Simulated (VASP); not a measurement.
Crystal: GePd.

```xyz
2
Lattice="3.1717 0.0000 0.0000 0.0000 3.1717 0.0000 0.0000 0.0000 3.1717" Properties=species:S:1:pos:R:3 pbc="T T T"
Ge    0.0000    0.0000    0.0000
Pd    1.5858    1.5858    1.5858
```

The cell was built by a generator and needn't be a form met in nature.

Base run:

- Program: VASP 6.6.1
- Functional: PBE
- Potentials or basis: VASP PAW PBE potentials, release 64 (Ge_d, Pd)
- Cutoff: 520 eV
- k mesh: 8 × 8 × 8
- Occupations: fermi-dirac, width 0.05 eV
- Spin: no spin polarisation
- Hubbard terms: Pd d U = 4 eV

Its results: band gap on the k mesh none (metal or under the smearing width); pressure -3.5 GPa.

After a change of settings the same cell gave: band gap on the k mesh none (metal or under the smearing width); pressure -2.5 GPa. Which change was it?
A. hubbard terms from Pd d U = 4 eV to Pd d U = 5 eV
B. hubbard terms from Pd d U = 4 eV to Pd d U = 3 eV
C. hubbard terms from Pd d U = 4 eV to none

B.

Caveats: U without spin polarisation on a metal has little footing; the U is typed as a test and isn't derived for this compound.

Wall time of the runs with 2 atoms in the input: PBE+U single point (6 runs), 6.5 to 7.1 s each; PBE single point, 6.9 s. They ran on one MPI rank of Intel Xeon Platinum 8488C (Sapphire Rapids). Launch command: `mpirun -np 1 vasp_std > vasp.out`. This isn't a like-for-like benchmark. The hosts were shared with other jobs.
